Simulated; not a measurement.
The elements of this relaxed trial crystal are hidden behind letters.

```
lattice vectors (Å)
   1.9079   -7.5811    0.0000
   1.9079    7.5811    0.0000
   0.0000    0.0000    5.1721
fractional positions
X 0.6946 0.3054 0.2500
X 0.9236 0.0764 0.2500
X 0.0764 0.9236 0.7500
X 0.3054 0.6946 0.7500
Z 0.3178 0.6822 0.2500
Z 0.6822 0.3178 0.7500
```

Level of theory: DFT PBE, scalar-relativistic, plane waves, PAW. Cutoff 420 eV, Γ-centred 8×8×6 mesh (6-atom cell), Gaussian smearing of 0.10 eV, no spin polarisation.

* Space group: Cmcm (No. 63)
* Conventional cell: a = 3.816 Å, b = 15.162 Å, c = 5.172 Å
* Volume per atom: 24.94 Å³
* Density: 6.52 g/cm³
* Energy over the elements: −1.77 eV/atom
* Gap on the 8×8×6 mesh of the 6-atom cell: 0 eV (a metal)

Energies are uncorrected and count from the elements' standard states at the same level.

Problem. X is a lanthanide and Z is a p-block element of period 2. Which elements are they?

Solution. X = La, Z = O, so the formula is La2O. Density times volume gives a mean mass of 6.52 × 24.94/1.6605 = 97.9 u per atom, and this set has 97.9 u. Around La on its first site lie 4 O at 2.59–2.67 Å, 11 La at 3.47–3.82 Å and 2 La at 4.53 Å; around La on its second site lie 2 O at 2.49 Å, 9 La at 3.47–3.82 Å, 2 O at 4.48 Å and 2 La at 4.53 Å; O has 6 La at 2.49–2.67 Å. Other sets within the hints have nearly the same mass, so mass alone doesn't settle it; this one was computed.

Symmetry constrained the relaxation, so the result can be a saddle point. Another cell of the same search, in P4/mmm, lies 76 meV/atom lower, so this cell isn't the stable form at this level.

Time and hardware: 3 of the runs behind this (PBE cell relaxation; inputs of 3 to 6 atoms) took 31 s to 2.1 min of wall time each, on one thread of Intel Xeon 6975P-C (Granite Rapids). Launch command: `dft run input.yaml --threads 1 --pin off --max-ram 2560MiB --backend cpu --events-out ev --progress --plain --runs-dir out`. The hosts were shared with other jobs. The program was a development build.
